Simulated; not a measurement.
input.yaml

```yaml
crystal:
  lattice:
    - [2.399568643, 0.0, 0.0]
    - [-1.1997843215, 2.078087403, 0.0]
    - [0.0, 0.0, 3.8656883379]
  atoms:
    - { symbol: Co, position: [0.3333333333, 0.6666666667, 0.25] }
    - { symbol: Co, position: [0.6666666667, 0.3333333333, 0.75] }
hamiltonian:
  xc: lda
  pseudopotentials:
    kind: paw
    paw:
      Co: "pseudopotentials/Co.paw"
basis:
  ecutwfc: 420
  fft_grid_basis: typed
kpoints:
  mp_grid: { grid: [22, 22, 12], shift: [0, 0, 0] }
magnetization:
  spin_polarized: false
scf:
  occupations: { method: fermi_dirac, width: 0.1 }
  lower_state_search: "off"
output:
  stress: true
  write_density: true
  write_potential: true
  elf: true
  volumetric_format: npy
```

Terminal output

```
Warning: the record states the generating functional pbe (its physics header spells it `PBE`), which answers neither for hamiltonian.xc's functional nor for the lda family's — results may be inconsistent (PPs are generated against a specific XC)
Engine: dft, aarch64-unknown-linux-gnu
Pseudopotentials: kind: paw
Pseudopotential: Co, paw, valence charge 17, recommended cutoff 420 eV (normal) 
Functional definition: SPW92
  exchange = slater_x
  correlation = pw_c
Crystal: 2 atoms, lattice volume = 19.276 Å³
Basis set: ecut = 420 eV, 379 PW (Γ)
Bands: 21, of which v1, the nominal top of the filled ones, is band 17 counted from 1 (16 counted from 0)
Symmetry: 24 space group operations
Space group: P63/mmc (ITA 194), of the structure as read, at distance tolerance 2.7e-5 Å
k-points: 364 of 5808
Non-local potential: Co, projectors of the file, l = 0: 3, l = 1: 2, l = 2: 3, l = 3: 1
PAW form: soft (Blöchl's): semilocal exchange-correlation on the pseudo side does not see the compensation charge
PAW frozen core: Co, regenerated for the run's functional, and the local potential with it (the file was generated under x = pbe(κ = 0.804, μ = 0.2195149727645171), c = pbe(β = 0.06672455060314922))
PAW one-centre angular grid: Co, 590 points (default); XC on 64 Gauss nodes
Initial density: superposition of atomic densities (neutral atoms: chi_scale 0, normalization atom), corrected by the library's trained network
Initial wavefunctions: pseudopotential atomic-orbital guess
Functional: x = slater, c = lda
SCF iter   1: F=—  HF=-10125.405608 eV  |F-HF|=—  |Δ(HF+E_count)|=         —  Δρ=2.46e-2  dr2=4.96e-2  ethr=1.77e-3  ⟨swp⟩=4.4  Hψ=28113  notcnv=0
SCF iter   2: F=—  HF=-10125.396928 eV  |F-HF|=—  |Δ(HF+E_count)|=   8.68e-3  Δρ=8.71e-3  dr2=6.06e-3  ethr=1.46e-4  ⟨swp⟩=3.0  Hψ=14712  notcnv=0
SCF iter   3: F=—  HF=-10125.395981 eV  |F-HF|=—  |Δ(HF+E_count)|=   9.47e-4  Δρ=1.05e-3  dr2=6.89e-5  ethr=1.78e-5  ⟨swp⟩=2.6  Hψ=12983  notcnv=0
SCF iter   4: F=—  HF=-10125.395962 eV  |F-HF|=—  |Δ(HF+E_count)|=   1.91e-5  Δρ=1.37e-4  dr2=8.68e-7  ethr=2.03e-7  ⟨swp⟩=2.0  Hψ=11646  notcnv=0
SCF iter   5: F=—  HF=-10125.395963 eV  |F-HF|=—  |Δ(HF+E_count)|=   7.07e-7  Δρ=8.43e-5  dr2=3.09e-7  ethr=2.55e-9  ⟨swp⟩=2.1  Hψ=12783  notcnv=0
SCF iter   6: F=-10125.395963 eV  HF=-10125.395963 eV  |F-HF|=1.84e-9  |Δ(HF+E_count)|=   1.29e-7  Δρ=6.76e-6  dr2=2.00e-9  ethr=2.94e-10  ⟨swp⟩=6.7  Hψ=53621  notcnv=0
SCF 1 converged in 6 iterations: F = -10125.395963 eV  dr2 = 2.00e-9
SCF converged after 6 iterations
Free energy (F): -10125.395963 eV
Harris-Foulkes:  -10125.395963 eV  (|F-HF|=1.84e-9)
Internal energy: -10125.235375 eV  (E = F + TS)
E sigma→0 (E₀):  -10125.315669 eV
Entropy (-TS):   -0.160587 eV (-80.294 meV/atom)
Fermi energy:    21.112627 eV
--- Per-component energies (eV) ---
  E_band       = -406.578001
  E_kinetic    = 916.085499
  E_local      = -5328.943326  (includes V_loc(G=0)·N_el)
  E_nonlocal   = 916.001777
  E_hartree    = 2240.281973
  E_xc         = -318.260580
  E_vxc        = -413.207530  (∫ρ·V_xc dr)
  E_paw        = -2903.683284  (= ΣΔE_a)
  E_vpaw       = -977.079041  (= ΣTr[D̂ρ^β])
  E_aug_tail   = 0.000062  (compensation charges beyond the density's cutoff)
  E_ewald      = -5647.553998
  E_core_change = 0.836501  (= ΣΔE_core)
  E_smearing   = -0.160587  (= −TS)
  E_closure    = -0.000000  (closes the sum)
  Σ components = -10125.395963   (vs F -10125.395963, Δ=0.00e0)
--- Stress (GPa, compression-positive) ---
       -0.034961       0.000000       0.000000
        0.000000      -0.034961      -0.000000
        0.000000      -0.000000      -0.023481
  P = ⅓ Tr σ = -0.0311 GPa (-0.311 kbar)
--- Band table (eV; the first three rows and the last of 364) ---
  k-point 0: bands = ["-73.4192", "-73.3164", "-37.3506", "-36.8744", "-36.8744", "-36.8156", "-36.7982", "-36.7982", "11.3835", "15.6879", "18.9516", "18.9750", "18.9750", "19.3920", "19.3920", "19.8193", "19.8193", "20.9383", "21.2369", "21.2369", "28.9877"]
  k-point 1: bands = ["-73.4175", "-73.3181", "-37.3417", "-36.8731", "-36.8731", "-36.8249", "-36.7995", "-36.7995", "11.4614", "15.6691", "18.9264", "18.9479", "18.9479", "19.3658", "19.3658", "19.8792", "19.8792", "20.6763", "21.2341", "21.2341", "29.3974"]
  k-point 2: bands = ["-73.4124", "-73.3233", "-37.3155", "-36.8693", "-36.8693", "-36.8521", "-36.8033", "-36.8033", "11.6926", "15.5954", "18.8541", "18.8908", "18.8908", "19.2935", "19.2935", "20.0320", "20.0320", "20.0505", "21.2205", "21.2205", "30.4815"]
  k-point 363: bands = ["-73.2995", "-73.2995", "-37.2230", "-37.2230", "-37.0944", "-37.0944", "-36.9028", "-36.9028", "17.1840", "17.1840", "17.5228", "17.5228", "18.3870", "18.3870", "19.8632", "19.8632", "21.2830", "21.2830", "27.4600", "27.4600", "29.7456"]
```

Command:

```sh
dft run input.yaml --threads 2 --pin off --max-ram 5120MiB --backend cpu --events-out ev --progress --plain --runs-dir out
```

On 2 threads of Arm Neoverse N1 (shared host) this took about 9.2 s of wall time and 17 s of CPU time, with 0.4 GiB at the peak.
